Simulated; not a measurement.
Two states of MnCl$_{2}$

```
Mn Cl
1.0
     6.04624    0.00000    0.00000
     0.00000    6.04624    0.00000
     0.00000    0.00000    3.97451
Mn Cl
2 4
Direct
  0.00000 0.00000 0.00000
  0.50000 0.50000 0.50000
  0.30400 0.30400 0.00000
  0.69600 0.69600 0.00000
  0.80400 0.19600 0.50000
  0.19600 0.80400 0.50000
```

Single point with PBE, with U_eff = 1.63 eV on Mn d (all-electron-ortho-atomic projectors). Cutoff 420 eV, PAW datasets, 4×4×6 Γ-centred k mesh, fermi-dirac filling (width 0.0415 eV).

State A: Mn1 down, Mn2 down (collinear spin). State B: Mn1 down, Mn2 up (collinear spin).

Task: Compare the two self-consistent states.

Result: State B is lower by 12.3 meV an atom at zero smearing.

```csv
state,free energy (meV/atom),largest moment in a small sphere (μB),net moment (μB/cell),gap on mesh (eV),pressure (GPa),largest force (eV/Å)
A,12.3,4.50,10.00,2.63,-1.6,0.05
B,0.0,4.47,0.00,3.09,-2.0,0.04
```

Origin: a known structure type with other elements, at an estimated volume, so it need not be a known compound.

Of two timed runs behind this (inputs of 6 atoms), the shorter took 37 s of wall time and the longer 1.7 min, on one thread (processor not recorded). The program was a development build.
